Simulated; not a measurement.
# Relaxing thallium (omega (AlB2-type))

Level of theory: DFT, LDA (PW92), plane waves (420 eV) with PAW, scalar-relativistic. (PAW data from PBE, frozen cores regenerated.)

k-point mesh 7×7×10, Fermi-Dirac smearing 0.1 eV, no spin polarisation. Cell and atoms relax.

Starting structure:

```
CELL_PARAMETERS angstrom
5.41113 0.00000 0.00000
-2.70557 4.68618 0.00000
0.00000 0.00000 3.31703
ATOMIC_POSITIONS crystal
Tl 0.00000 0.00000 0.00000
Tl 0.33333 0.66667 0.50000
Tl 0.66667 0.33333 0.50000
```

Q: What cell does the relaxation end in?

A: P6/mmm with a = 5.364 Å, c = 3.302 Å (c/a = 0.616); 27.43 Å³ per atom against 28.04 at the start (-2.2 %).

Q: How much energy does the relaxation gain?

A: 1.7 meV per atom.

Path of the relaxation (the plane waves are chosen anew near the end, which can shift the energy a little):

| step | E − E(final) (meV/atom) | V (Å³/atom) | P (GPa) | max force (eV/Å) |
| --- | --- | --- | --- | --- |
| 0 | 1.75 | 28.037 | -0.87 | 0.000 |
| 1 | -0.13 | 27.432 | 0.00 | 0.000 |
| 2 | -0.15 | 27.430 | 0.01 | 0.000 |
| 3 | 0.00 | 27.430 | 0.01 | 0.000 |

Timing: the run behind this (3 atoms in its input) needed 7.4 s on 2 threads (processor not recorded). The program was a development build.
